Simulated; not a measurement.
A relaxed cell of Na3P is given with its symmetry left out. The cell was found from a structure generator's guess, not taken from experiment.

Level of theory: DFT PBE, scalar-relativistic, plane waves, PAW. Cutoff 420 eV, Γ-centred mesh, Gaussian smearing, no spin polarisation.

```
Na P
1.0
    -5.37746    5.37746    2.74501
     5.37746   -5.37746    2.74501
     5.37746    5.37746   -2.74501
Na P
6 2
Direct
  0.50000 0.50000 0.00000
  0.87500 0.62500 0.75000
  0.87500 0.12500 0.25000
  0.87500 0.12500 0.75000
  0.37500 0.12500 0.25000
  0.25000 0.75000 0.50000
  0.00000 0.00000 0.00000
  0.75000 0.25000 0.50000
```

Energies over the elements count from the elements' standard structures at the same level, with no fitted energy shifts. The references include black phosphorus.

Question: What space group does it have?

Answer: I4_1/amd (No. 141). Conventional cell: a = 10.755 Å, c = 5.490 Å. Na on a site of symmetry -4m2 has 2 P at 2.75 Å and 4 Na at 3.39 Å; Na on a site of symmetry 2/m is surrounded by 2 P at 2.77 Å and 2 Na at 3.39 Å; around P lie 6 Na at 2.75–2.77 Å.

Question: What is its formation energy per atom?

Answer: −0.209 eV/atom. Whether it is stable depends on the other phases of the system, which aren't compared here.

Question: Is it a metal?

Answer: No, the gap on the 8×8×8 mesh is 0.37 eV.

Question: From what recipe could a structure generator have reached it?

Answer: One such recipe: 6-connected net, bridging atoms on its edges (I4_1/amd, No. 141). Other recipes can lead to the same cell.

The last run used an 8×8×8 mesh for its 8-atom cell and Gaussian smearing of 0.01 eV. Kohn–Sham gaps at this level usually fall short of measured ones. The reference form of P is held partly by dispersion forces, which this level lacks. Small gaps are read on the mesh alone, and bands can cross between its points. Symmetry constrained the relaxation, so the result can be a saddle point.

Wall time of the runs with 8 atoms in the input, where recorded: PBE single point, 18 s; PBE cell relaxation, 6.6 min. They ran on one thread of Intel Xeon at 2.5 GHz (Skylake/Cascade Lake). Launch command: `dft run input.yaml --threads 1 --pin off --max-ram 2560MiB --backend cpu --events-out ev --progress --plain --runs-dir out`. The times give a sense of scale, and aren't a controlled comparison. The hosts were shared, so the times are rough. The program was a development build.
